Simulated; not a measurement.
**Relaxing niobium (simple cubic)**

Theory: DFT, PBE, plane waves (420 eV) with PAW, scalar-relativistic.

k-point mesh 12×12×12, Fermi-Dirac smearing 0.05 eV, starting moments 1.00 μB. Cell and atoms relax.

Starting structure:

```yaml
crystal:
  lattice:
    - [2.6875991705, 0.0, 0.0]
    - [0.0, 2.6875991705, 0.0]
    - [0.0, 0.0, 2.6875991705]
  atoms:
    - { symbol: Nb, position: [0.0, 0.0, 0.0], spin: 1.0 }
hamiltonian:
  xc: pbe
  pseudopotentials:
    kind: paw
    paw:
      Nb: "pseudopotentials/Nb.paw"
basis:
  ecutwfc: 420
  fft_grid_basis: typed
kpoints:
  mp_grid: { grid: [12, 12, 12], shift: [0, 0, 0] }
magnetization:
  spin_polarized: true
scf:
  occupations: { method: fermi_dirac, width: 0.05 }
relax:
  max_steps: 60
  f_tol: 0.01
  cell: {}
output:
  write_density: true
  write_potential: true
  elf: true
  volumetric_format: npy
```

Q: What cell does the relaxation end in?

A: Pm-3m with a = 2.720 Å; 20.13 Å³ per atom against 19.41 at the start (3.7 %).

Q: How much energy does the relaxation gain?

A: 11.1 meV per atom.

Path of the relaxation (the plane waves are chosen anew near the end, which can shift the energy a little):

```tsv
step	E − E(final) (meV/atom)	V (Å³/atom)	P (GPa)	max force (eV/Å)
0	11.09	19.413	5.15	0.000
1	0.17	20.167	-0.29	0.000
2	0.12	20.126	-0.02	0.000
3	0.00	20.126	-0.02	0.000
```

Q: Which magnetic state does it end in?

A: non-magnetic.

Run time: a run of the PBE relaxation behind this took 7.3 s on 2 threads of Intel Xeon Platinum 8488C (Sapphire Rapids), with a peak memory of 0.33 GiB. Command: `dft run input.yaml --threads 2 --pin off --max-ram 6144MiB --backend cpu --events-out ev --progress --plain --runs-dir out`. The host was shared with other jobs. The program was a development build.
